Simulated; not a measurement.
**NiCl2, relaxed**

Wanted: the geometry at rest of NiCl2 (a structure type of another compound, with these elements put in), relaxing cell and atoms, and its electronic structure there.

Program: an electronic-structure code. Level of theory: DFT, PBE, spin-orbit coupling, plane waves, PAW. These are calculated values, not measurements.

### Step 1. The structure

The structure is trigonal, space group R-3m (No. 166). Conventional cell: a = 3.524 Å, b = 3.524 Å, c = 17.219 Å, α = 90.00°, β = 90.00°, γ = 120.00°. Around Ni (site symmetry -3m) lie 6 Cl at 2.43 Å. Around Cl (site symmetry 3m) lie 3 Ni at 2.43 Å.

As a file:

```xyz
3
Lattice="3.5244 0.0000 0.0000 -1.7622 3.0522 0.0000 -1.7622 1.0174 5.7397" Properties=species:S:1:pos:R:3 pbc="T T T"
Ni    0.0000    0.0000    0.0000
Cl    0.0000    2.0348    4.4046
Cl    0.0000    2.0348    1.3351
```

It starts from an earlier solution of the starting cell (checkpoint.read).

### Step 2. The relaxation

input.yaml reads:

```yaml
crystal:
  lattice:
    - [3.52436792, 0.0, 0.0]
    - [-1.76218396, 3.05219455, 0.0]
    - [-1.76218396, 1.0173952, 5.73970081]
  atoms:
    - { symbol: Ni, position: [0.0, 0.0, 0.0], spin: 2, spin_axis: [1.0, 0.0, 0.0] }
    - { symbol: Cl, position: [0.58913, 0.41087, 0.7674] }
    - { symbol: Cl, position: [0.41087, 0.58913, 0.2326] }
  symmetry: { detect: false }
kpoints:
  mp_grid: { grid: [6, 6, 6], shift: [0, 0, 0] }
magnetization:
  noncollinear: true
  spin_orbit: true
scf:
  occupations: { method: fermi_dirac }
  lower_state_search: "off"
hamiltonian:
  pseudopotentials: { kind: paw_fr }
  xc: pbe
basis:
  ecutwfc: 420
  fft_grid_basis: typed
relax:
  max_steps: 80
  cell: { p_target: 0.0 }
output:
  forces: true
  stress: true
  eigenvalues: true
  bader: true
  populations: true
  elf: true
  write_potential: true
  volumetric_format: npy
  dos:
    e_range: [-12, 8]
    de: 0.05
    projected: { site_lists: { Cl: [Cl], Ni: [Ni] } }
    method: { smearing: { sigma: 0.1, scheme: gaussian } }
checkpoint:
  read: saved_state
```

The run is started by

```sh
dft run input.yaml --threads 2 --pin off --max-ram 2560MiB --backend cpu --events-out ev --progress --plain --runs-dir out
```

Output (excerpt; [...] marks lines left out):

```text
Warning: checkpoint.read: basis.xc_grid differs: saved 1, current 2 (points along each axis for each point of the dense box; where the key is left out runs that use forces, runs that use the stress, dielectric runs by a finite field, finite-displacement phonons, runs of [...]
Warning: RAYON_NUM_THREADS=2 ignored (pool sized by the plan → 2); use --threads N
the start keeps a symmetry that the run doesn't impose, so 3 atoms are moved at random by 1.00e-2 Å, to let the relaxation leave a saddle point. relax.escape_saddle: false keeps them in place
[...]
Pseudopotentials: kind: paw_fr
Pseudopotential: Ni, paw_fr, valence charge 18, recommended cutoff 420 eV (normal), Ni.paw#standard-fr
Pseudopotential: Cl, paw_fr, valence charge 7, recommended cutoff 420 eV (normal), Cl.paw#standard-fr
Functional definition: PBE
[...]
Crystal: 3 atoms, lattice volume = 61.742 Å³
Basis set: ecut = 420 eV, 1219 PW (Γ), exchange–correlation on 48×48×90 points (8 copies of the dense FFT grid, shifted against one another)
Bands: 40, of which v1, the nominal top of the filled ones, is band 32 counted from 1 (31 counted from 0)
Symmetry: 1 space group operations
k-points: 216
Projection manifold: j_resolved (fully-relativistic pseudo-atomic orbitals)
[...]
Starting moments: Σ|m| = 2 μB on 1 of 3 sites; this step starts from the density that it was given
[...]
SCF iter   1: F=—  HF=-8000.190770 eV  |F-HF|=—  |Δ(HF+E_count)|=         —  Δρ=2.37e-2  dr2=1.73e-2  dr2_m=8.01e-2  ethr=6.07e-5  |M|=1.99e0 ∫|m|=2.06e0 μB  |m|>n=4.4e-2 m-floor=4.4e-2 τ_xc=7.6e-2 mc-row=4.4e-2 uncertified=602  β_m=1.00  ⟨swp⟩=2.1  Hψ=56701  notcnv=0
[...]
spin-set hold released at iteration 8 (site moments contracting): the magnetisation degrees of freedom join the quasi-Newton model from the next iteration; the mixer history was flushed
[...]
Projection manifold: j_resolved (fully-relativistic pseudo-atomic orbitals)
[...]
SCF iter   8: F=-8000.805170 eV  HF=-8000.805170 eV  |F-HF|=1.28e-8  |Δ(HF+E_count)|=   3.27e-8  Δρ=4.35e-6  dr2=1.77e-8  dr2_m=2.39e-9  ethr=1.89e-10  |M|=1.99e0 ∫|m|=2.05e0 μB  |m|>n=0.0e0 m-floor=0.0e0 τ_xc=5.3e-3 mc-row=0.0e0  ⟨swp⟩=5.2  Hψ=57077  notcnv=0
[...]
```

### Step 3. The log goes on

The log, continued (excerpt; [...] marks lines left out):

```text
relax step   1: F+E_penalty+E_count = -8000.80517001 eV  Δ(F+E_penalty+E_count) = +0.000e0 eV  max|allowed force component| = 7.646e-1 eV/Å  Δτ_max = 0.0000 Å  P = -0.427 GPa  Ω = 61.742 Å³  (8 SCF iters, dr2 threshold 1.00e-7 eV, accepted)
[...]
relax step   4: F+E_penalty+E_count = -8000.95351084 eV  Δ(F+E_penalty+E_count) = -3.710e-3 eV  max|allowed force component| = 2.207e-2 eV/Å  Δτ_max = 0.0123 Å  P = +0.227 GPa  Ω = 67.778 Å³  energy of the carried Pulay correction = -8.742e-4 eV  (7 SCF iters, dr2 threshold 3.00e-7 eV, accepted)
[...]
relax step   7: F+E_penalty+E_count = -8000.95960117 eV  Δ(F+E_penalty+E_count) = -5.627e-3 eV  max|allowed force component| = 1.528e-3 eV/Å  Δτ_max = 0.0000 Å  P = +0.158 GPa  Ω = 68.597 Å³  stress off target by 4.25e-1 GPa  SCF on the basis re-selected at this cell (its energy is not [...]
relax step  12: F+E_penalty+E_count = -8000.96315531 eV  Δ(F+E_penalty+E_count) = +7.373e-4 eV  max|allowed force component| = 1.547e-2 eV/Å  Δτ_max = 0.0148 Å  P = +0.014 GPa  Ω = 73.178 Å³  energy of the carried Pulay correction = -9.134e-4 eV  (11 SCF iters, rejected (line search))
relax step  13: F+E_penalty+E_count = -8000.96389256 eV  Δ(F+E_penalty+E_count) = -6.003e-11 eV  max|allowed force component| = 3.021e-3 eV/Å  Δτ_max = 0.0000 Å  P = +0.013 GPa  Ω = 73.181 Å³  energy of the carried Pulay correction = -9.142e-4 eV  (7 SCF iters, accepted)
Basis set: ecut = 420 eV, 1417 PW (Γ), exchange–correlation on 48×48×100 points (8 copies of the dense FFT grid, shifted against one another)
Projection manifold: j_resolved (fully-relativistic pseudo-atomic orbitals)
[...]
SCF iter   2: F=—  HF=-8000.958080 eV  |F-HF|=—  |Δ(HF+E_count)|=   5.37e-3  Δρ=5.88e-4  dr2=1.19e-5  dr2_m=2.70e-5  ethr=1.77e-7  |M|=1.99e0 ∫|m|=2.05e0 μB  |m|>n=9.4e-4 m-floor=9.7e-4 τ_xc=1.5e-2 mc-row=9.7e-4 uncertified=2  β_m=0.44  ⟨swp⟩=2.8  Hψ=15588  notcnv=0
```

### Step 4. More of the same log

The log, continued (excerpt; [...] marks lines left out):

```text
SCF iter   3: F=—  HF=-8000.963478 eV  |F-HF|=—  |Δ(HF+E_count)|=   5.40e-3  Δρ=3.33e-4  dr2=3.68e-5  dr2_m=6.75e-6  ethr=3.71e-8  |M|=1.99e0 ∫|m|=2.05e0 μB  |m|>n=0.0e0 m-floor=0.0e0 τ_xc=9.6e-3 mc-row=0.0e0  β_m=0.40  ⟨swp⟩=3.0  Hψ=20080  notcnv=0
[...]
SCF iter  16: F=-8000.964654 eV  HF=-8000.964654 eV  |F-HF|=8.55e-11  |Δ(HF+E_count)|=  5.28e-10  Δρ=2.03e-7  dr2=5.40e-11  dr2_m=6.92e-12  ethr=1.00e-12  |M|=1.99e0 ∫|m|=2.05e0 μB  |m|>n=0.0e0 m-floor=0.0e0 τ_xc=4.9e-3 mc-row=0.0e0  ⟨swp⟩=6.1  Hψ=40653  notcnv=0
[...]
relax step  14: F+E_penalty+E_count = -8000.96465353 eV  Δ(F+E_penalty+E_count) = -7.610e-4 eV  max|allowed force component| = 2.947e-3 eV/Å  Δτ_max = 0.0000 Å  P = +0.001 GPa  Ω = 73.181 Å³  stress off target by 3.43e-2 GPa  SCF on the basis re-selected at this cell (its energy is not [...]
WARN: the relaxation ended near the 4 symmetry operations of its rattled start. A stable structure does so, and so can a saddle point along a move or strain that wasn't checked. `relax.random_displacement` or `relax.escape_saddle: true` tries the moves, and a distorted `crystal.lattice` a strain
[...]
  F+E_penalty+E_count = -8000.96465353 eV   max|allowed force component| = 2.947e-3 eV/Å   (the final SCF, on the basis selected at the relaxed cell)
  cell:  # Å, volume = 73.1810 Å³
    - [3.495044170930948, -3.0581374480785237e-6, 0.001981539678433601]
    - [-1.747524733892274, 3.0267903679103254, -0.0006850471226733617]
    - [-1.7442958804207431, 1.0095030999875236, 6.916838079971824]
  atoms:
    - { symbol: Ni, position: [0.0003689578323018257, 0.0006949043413202187, 0.00033766017197876667] }
    - { symbol: Cl, position: [0.6045152951704265, 0.39704622089194475, 0.8115083025208203] }
    - { symbol: Cl, position: [0.3962196043376296, 0.6043366277200608, 0.18916653278953974] }
--- Löwdin populations: 3 sites ---
  site symbol       q [e]
     0     Ni     17.0718
     1     Cl      7.3785
     2     Cl      7.3785
  spilling = 0.005349 (of n_electrons = 32.000000)
--- Bader charges: 3 sites ---
  site symbol  charge [e]  shift [e]  m_x [muB]  m_y [muB]  m_z [muB]
     0     Ni      0.9770     0.0012     1.4705     0.0001    -0.0002
     1     Cl     -0.4885     0.0006     0.2613     0.0000     0.0000
     2     Cl     -0.4885     0.0006     0.2613     0.0000     0.0000
  estimated error of the sums over rays = 4.1e-4 e
```

It took 19 min on 2 threads of an x86-64 CPU, shared host; peak memory 1.3 GiB.

The steps of the relaxation:

```csv
step,energy from step 1 (eV/cell),largest force component (eV/Å),pressure (GPa),volume (Å³)
1,0.0000,0.7646,-0.43,61.74
2,-0.1142,0.0783,0.26,65.36
3,-0.1446,0.0501,0.37,66.92
4,-0.1483,0.0221,0.23,67.78
5,-0.1486,0.0096,-0.16,68.90
6,-0.1488,0.0006,-0.01,68.60
7,-0.1544,0.0015,0.16,68.60
8,-0.1568,0.0047,0.09,69.72
9,-0.1585,0.0018,0.06,71.39
10,-0.1588,0.0017,0.01,72.40
11,-0.1587,0.0030,0.01,73.18
12x,-0.1580,0.0155,0.01,73.18
13,-0.1587,0.0030,0.01,73.18
14,-0.1595,0.0029,0.00,73.18
```

Step 1 is the start, which the program shook by about 0.01 Å to leave a possible saddle point. Steps 7, 14 repeat the geometry before on a plane-wave basis chosen anew for that cell, so the energy can jump there without any move; the table keeps such jumps. 1 step was tried and not accepted (marked x).

| input's cell | before | after | change |
| --- | --- | --- | --- |
| a (Å) | 3.524 | 3.495 | -0.8 % |
| b (Å) | 3.524 | 3.495 | -0.8 % |
| c (Å) | 6.090 | 7.204 | +18.3 % |
| α (°) | 73.18 | 75.98 | +2.80° |
| β (°) | 106.82 | 103.98 | -2.84° |
| volume (Å³/atom) | 20.58 | 24.39 | +18.5 % |

The largest move, 0.30 Å, apart from the change of the cell, is shared by several atoms, Cl3 among them.

### Step 5. States by energy

Counts of states in windows (eV from the Fermi level; Gaussian smearing of 0.1 eV), total and projected:

```csv
from,to,total,Cl p,Ni d
-5.0,-4.5,1.94,1.37,0.49
-4.5,-4.0,1.69,1.04,0.61
-4.0,-3.5,1.48,1.11,0.33
-3.5,-3.0,2.29,1.81,0.43
-3.0,-2.5,1.32,1.06,0.25
-2.5,-2.0,2.12,0.83,1.26
-2.0,-1.5,1.77,0.42,1.33
-1.5,-1.0,2.75,0.58,2.12
-1.0,-0.5,2.24,0.80,1.42
-0.5,0.0,0.02,0.01,0.01
0.0,0.5,0.00,0.00,0.00
0.5,1.0,1.59,0.43,1.13
1.0,1.5,0.41,0.13,0.27
1.5,2.0,0.00,0.00,0.00
2.0,2.5,0.00,0.00,0.00
2.5,3.0,0.00,0.00,0.00
```

On the mesh the valence top lies at -0.56 eV and the conduction bottom at 0.67 eV on this scale.

### Step 6. Charges and moments

Gathered by element (positive charge: electrons given up): Löwdin charges also hold the electrons that the projection spills.

```csv
element,atoms,Bader charge (e),Bader volume (Å³),Löwdin charge (e),"Bader moment, size (μB)"
Ni,1,+0.98,10.6,+0.93,1.47
Cl,2,-0.49,26.4,-0.38,0.26
```

Löwdin charges rest on a small set of atomic orbitals that misses 0.5 % of the electrons, so they need not add up to the cell's charge and can differ from Bader's even in sign.

The main site moments: Ni1 along (1.00, 0.00, 0.00).

### Step 7. Maps of the fields

Maps in the plane spanned by a and b at height 0.000 along c (axes of the input's cell), one cell: a runs left to right (11 points from zero), b bottom to top (11 points), 120° apart. Inside the augmentation spheres the fields are the smooth ones. The spin map shows the x component.

Valence density. Values in e/Å³, 11 rows by 11 columns:
```
24.50  5.62  0.75  0.22  0.14  0.13  0.14  0.22  0.76  5.66 24.60
 3.07  0.75  0.26  0.17  0.16  0.16  0.17  0.26  0.75  3.09  5.58
 0.40  0.22  0.17  0.17  0.18  0.17  0.17  0.22  0.40  0.74  0.74
 0.17  0.14  0.16  0.18  0.18  0.16  0.14  0.17  0.22  0.26  0.22
 0.13  0.13  0.16  0.17  0.16  0.13  0.13  0.15  0.17  0.17  0.15
 0.13  0.14  0.17  0.17  0.14  0.13  0.13  0.16  0.18  0.16  0.13
 0.17  0.23  0.26  0.22  0.17  0.15  0.16  0.18  0.18  0.16  0.15
 0.41  0.77  0.77  0.41  0.23  0.17  0.18  0.18  0.17  0.17  0.23
 3.17  5.79  3.17  0.76  0.26  0.17  0.16  0.16  0.17  0.26  0.77
25.10 25.10  5.71  0.76  0.22  0.15  0.13  0.15  0.23  0.76  5.74
60.90 24.70  3.11  0.41  0.17  0.13  0.13  0.17  0.41  3.13 24.90
```

Spin density. Values in e/Å³, 11 rows by 11 columns:
```
2.15 0.32 0.03 0.00 0.00 0.00 0.00 0.00 0.04 0.32 2.15
0.16 0.03 0.00 0.00 0.00 0.00 0.00 0.00 0.04 0.17 0.33
0.01 0.00 0.00 0.00 0.00 0.00 0.00 0.00 0.01 0.04 0.04
0.00 0.00 0.00 0.00 0.00 0.00 0.00 0.00 0.00 0.00 0.00
0.00 0.00 0.00 0.00 0.00 0.00 0.00 0.00 0.00 0.00 0.00
0.00 0.00 0.00 0.00 0.00 0.00 0.00 0.00 0.00 0.00 0.00
0.00 0.00 0.00 0.00 0.00 0.00 0.00 0.00 0.00 0.00 0.00
0.01 0.04 0.04 0.01 0.00 0.00 0.00 0.00 0.00 0.00 0.00
0.17 0.33 0.17 0.04 0.00 0.00 0.00 0.00 0.00 0.00 0.04
2.21 2.21 0.34 0.04 0.00 0.00 0.00 0.00 0.00 0.04 0.34
6.10 2.17 0.17 0.01 0.00 0.00 0.00 0.00 0.01 0.17 2.18
```

Atoms within 0.2 Å of the plane, in fractions of a and b: Ni at (0.00, 0.00).

Scans along the contacts give these minima of the density:

```csv
contact,length (Å),minimum at (fraction),density (e/Å³)
Ni1–Cl3,2.404,0.45,0.375
```

```
fraction  Ni1–Cl3
     0.2     8.22
     0.3     1.42
     0.4    0.415
     0.5     0.42
     0.6    0.741
     0.7     1.42
     0.8     1.82
```

(Smooth valence density in e/Å³ at fractions of each contact.)

### Step 8. Results

| quantity | value |
| --- | --- |
| moves | 10 |
| energy gained | 51.0 meV/atom |
| largest move | 0.30 Å (Cl) |
| space group (0.01 Å), before / after | R-3m / R-3m |
| cell | a = 3.495 Å, b = 3.495 Å, c = 7.204 Å, α = 75.98°, β = 103.98°, γ = 120.00° |
| volume | 24.39 Å³/atom (+18.5 %) |
| pressure at the end | 0.00 GPa |
| formation energy (elements from separate runs) | -0.68 eV/atom |
| gap (mesh) | 1.23 eV, indirect |
| least direct gap | 1.37 eV |
| Bader charges | Ni +0.98, Cl -0.49 e |
| net moment | 1.99 μB per cell |
| largest moment | 1.47 μB on Ni (Bader basin) |

In words: The volume grew by 18.5 %, and the largest move of an atom is 0.30 Å apart from the change of the cell; the energy fell by 51.0 meV per atom. The shape changed more than that tells: the edges moved by -1, -1, +18 %. By a distance rule the end structure falls into sheets, and the functional has no dispersion term: where only weak forces hold such sheets, the spacing at the end is too wide to trust. The levels show a gap of 1.23 eV, with the least direct gap at 1.37 eV; within 0.7 eV of the edges the states project mainly on Ni d (68 %) and Cl p (31 %) below and Ni d (70 %) and Cl p (28 %) above. The one magnetic atom, Ni, carries 1.47 μB, and a cell this small cannot hold opposed moments. By Bader's partition Ni gives up most (+0.98 e) and Cl takes most (-0.49 e).

Keep in mind: the program displaced the start to leave a saddle point; one start, so the state may not be the lowest; gaps of Fe, Co and Ni magnets can come out low on these datasets.
